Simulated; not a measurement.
# Relaxing SrCaPb6

Method: DFT r2SCAN, scalar-relativistic, plane waves, PAW. Cutoff 500 eV, Γ-centred k mesh, Gaussian smearing, no spin polarisation in the final step.

This is the end of a relaxation of cell and atoms.

```xyz
8
Lattice="0.0000 6.2069 6.2069 6.2069 0.0000 6.2069 6.2069 6.2069 0.0000" Properties=species:S:1:pos:R:3 pbc="T T T"
Sr    0.0000    0.0000    0.0000
Ca    6.2069    6.2069    6.2069
Pb    6.2069    6.2069    3.3421
Pb    6.2069    6.2069    9.0718
Pb    3.3421    6.2069    6.2069
Pb    9.0718    6.2069    6.2069
Pb    6.2069    3.3421    6.2069
Pb    6.2069    9.0718    6.2069
```

Energies over the elements count from the elements' standard structures at the same level, with no empirical corrections.

What space group does it have?

Fm-3m (No. 225). Conventional cell: a = 12.414 Å. Sr is coordinated by 6 Pb at 3.34 Å; Ca is coordinated by 6 Pb at 2.86 Å; Pb is coordinated by 1 Ca at 2.86 Å and 1 Sr at 3.34 Å.

How far does it lie from the elements in energy?

0.78 eV/atom.

Is it a metal?

Yes, bands cross the Fermi level on the 6×6×6 mesh.

The final run used a 6×6×6 mesh on its 8-atom cell and 0.10 eV smearing. The k mesh leaves about 4 meV/atom of noise in metals. Spin–orbit coupling is left out. The cell came from a trial start, so SrCaPb6 may not exist in this structure.

Cost: 3 runs of about 9.2 core-minutes in all, on Arm Neoverse V2 (shared hosts).